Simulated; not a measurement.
Theory: DFT PBE, scalar-relativistic, plane waves, PAW. All cells share a 420 eV cutoff and Γ-centred k meshes spaced about 0.3 Å⁻¹ or finer (0.25 for metals, 2π included). No spin polarisation in the final relaxations.

Temperature and zero-point effects are left out. All come from trial cells, and lower structures may exist.

Problem. Order these relaxed structures of Nb3Te2Mo by energy, lowest first, with the energy over the lowest of them.
A.

```
CELL_PARAMETERS angstrom
-1.73470 2.29068 7.28124
1.73470 -2.29068 7.28124
1.73470 2.29068 -7.28124
ATOMIC_POSITIONS crystal
Nb 0.66549 0.66549 0.00000
Nb 0.33451 0.33451 0.00000
Nb 0.50000 0.00000 0.50000
Te 0.85496 0.85496 0.00000
Te 0.14504 0.14504 0.00000
Mo 0.00000 0.50000 0.50000
```

B.

```
CELL_PARAMETERS angstrom
3.42807 0.00000 0.00000
0.00000 3.42807 0.00000
0.00000 0.00000 11.33963
ATOMIC_POSITIONS crystal
Nb 0.00000 0.00000 0.58502
Nb 0.50000 0.50000 0.18182
Nb 0.00000 0.00000 0.31913
Te 0.00000 0.00000 0.04527
Te 0.50000 0.50000 0.72489
Mo 0.50000 0.50000 0.45386
```

Solution. B (0 meV/atom), A (275 meV/atom). Forms: B P4mm; A Immm. Counting Te atoms around Mo and Nb (those within 1.25 times the shortest such distance or 1.15 times the sum of covalent radii; a slash parts the counts of unlike sites): B has Nb 1/4, Mo 1; A has Nb 4/5, Mo 4.

Weakly bound directions are ill-defined at this level, which has no dispersion term (P4mm), and this can change margins and order among such cells. Spin–orbit coupling, which can matter for Te, is left out. With atoms moved at random, P4mm came back. Without a clear test, and held by symmetry: Immm. Some candidate types were left out of the draw beforehand, so a known form may be missing.

Timing: 4 of the runs behind this (PBE cell relaxation; inputs of 6 atoms) took 53 s to 8 min of wall time each, on one thread of Arm Neoverse V2. Launch command: `dft run input.yaml --threads 1 --pin off --max-ram 2560MiB --backend cpu --events-out ev --progress --plain --runs-dir out`. The hosts were shared, and the program was a development build.
